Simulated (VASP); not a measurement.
The system is NiP.

```xyz
2
Lattice="0.0000 2.5173 2.5173 2.5173 0.0000 2.5173 2.5173 2.5173 0.0000" Properties=species:S:1:pos:R:3 pbc="T T T"
Ni    0.0000    0.0000    0.0000
P     1.2586    1.2586    1.2586
```

The cell was built by a generator and needn't be a form met in nature.

```yaml
Program: VASP 6.6.1
Task: relaxation of cell and atoms
Functional: revPBE
Dispersion: D3
Potentials_or_basis: VASP PAW PBE potentials, release 64 (Ni, P)
Cutoff: 600 eV
k_mesh: 9 × 9 × 9
Occupations: gaussian, width 0.05 eV
Spin: collinear spin, ferromagnetic start
Starting_moments: "[1.0, 0.0] μB"
Hubbard_terms: Ni d U = 8 eV
```

At the start: pressure -12.0 GPa; volume 15.95 Å³/atom.

**Question.** Where does the relaxation end?

**Answer.** Over 3 steps the energy falls by 74.8 meV/atom and the volume is 14.17 Å³/atom (-11.2 %); space group F-43m (No. 216, to 0.05 Å); moment 0.00 μB per cell.

Step by step:
```tsv
step	energy change (eV)	largest force (eV/Å)	pressure (GPa)	volume (Å³)
1	0.0000	0.0000	-12.02	31.90
2	-0.1055	0.0000	8.96	26.69
3	-0.1496	0.0000	-0.06	28.34
```

Final structure:
```
Ni P
1.0
     0.00000    2.41985    2.41985
     2.41985    0.00000    2.41985
     2.41985    2.41985    0.00000
Ni P
1 1
Direct
  0.00000 0.00000 0.00000
  0.25000 0.25000 0.25000
```

Caveat: the PAW data sets were made with another functional, which shifts forces and pressure a little; pairwise dispersion overbinds metals, which lowers pressure and volume; the U is typed as a test and isn't derived for this compound.

Run time: the revPBE+D3+U cell relaxation behind this (2 atoms in its input) took 79 s of wall time on one MPI rank of Intel Xeon Platinum 8488C (Sapphire Rapids). Command: `mpirun -np 1 vasp_std > vasp.out`. The host was shared, so the time is rough.
